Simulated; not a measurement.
All numbers below come from an electronic-structure code, DFT PBE, scalar-relativistic, plane waves, PAW. All cells share a 420 eV cutoff and Γ-centred k meshes spaced about 0.3 Å⁻¹ or finer (0.25 for metals, 2π included). No spin polarisation.

Temperature and zero-point effects are left out.

Compare these two cells of TiGe4W, each relaxed at this level.

A.

```xyz
12
Lattice="3.3455 0.0000 0.0000 0.0000 3.3455 0.0000 0.0000 0.0000 16.9619" Properties=species:S:1:pos:R:3 pbc="T T T"
Ti    0.0000    1.6728    2.1941
Ti    1.6728    0.0000   14.7678
Ge    1.6728    0.0000    0.7448
Ge    1.6728    0.0000    3.5601
Ge    0.0000    1.6728   16.2171
Ge    0.0000    1.6728   13.4018
Ge    0.0000    1.6728    5.0174
Ge    0.0000    1.6728    7.7417
Ge    1.6728    0.0000   11.9445
Ge    1.6728    0.0000    9.2202
W     1.6728    0.0000    6.4213
W     0.0000    1.6728   10.5406
```

B.

```xyz
6
Lattice="3.3418 0.0000 0.0000 0.0000 3.3418 0.0000 0.0000 0.0000 8.4813" Properties=species:S:1:pos:R:3 pbc="T T T"
Ti    0.0000    0.0000    0.0000
Ge    0.0000    0.0000    2.8712
Ge    1.6709    1.6709    1.4030
Ge    0.0000    0.0000    5.6101
Ge    1.6709    1.6709    7.0783
W     1.6709    1.6709    4.2407
```

**Question.** Which is lower in energy, and by how much?

**Answer.** B is lower, by 7 meV/atom. A has space group P4/nmm (No. 129), 15.8 Å³/atom and no gap on its mesh; B has space group P4/mmm (No. 123), 15.8 Å³/atom and no gap. In A, Ti is surrounded by 10 Ge at 2.73–2.94 Å and 4 Ti at 3.35 Å; Ge on its first site is surrounded by 5 Ti at 2.77–2.94 Å, 5 Ge at 2.80–2.82 Å and 4 Ge at 3.35 Å; W has 10 Ge at 2.71–2.86 Å and 4 W at 3.35 Å; 3 more sites not described. In B, around Ti lie 10 Ge at 2.75–2.87 Å and 4 Ti at 3.34 Å; Ge on its first site is surrounded by 4 W at 2.73 Å, 5 Ge at 2.74–2.78 Å, 1 Ti at 2.87 Å and 4 Ge at 3.34 Å; around W lie 10 Ge at 2.73–2.84 Å and 4 W at 3.34 Å; 1 more site not described. Both come from trial cells of a structure search.

For metals, differences of a few meV/atom aren't resolved. Spin–orbit coupling, which can matter for W, is left out. Trial moments fell under 0.15 μB along the way in P4/nmm and P4/mmm; another start might hold them. With atoms moved at random, A came back. B had no clear such test and can be a saddle point.

Wall time of the runs with 6 to 12 atoms in the input, where recorded: PBE single point (2 runs), 9.8 to 23 s each; PBE cell relaxation (2 runs), 40 s to 2.2 min each. They ran on one thread of Intel Xeon 6975P-C (Granite Rapids). Launch command: `dft run input.yaml --threads 1 --pin off --max-ram 2560MiB --backend cpu --events-out ev --progress --plain --runs-dir out`. Each time covers all that its run computed. The hosts were shared, so the times are rough. The program was a development build.
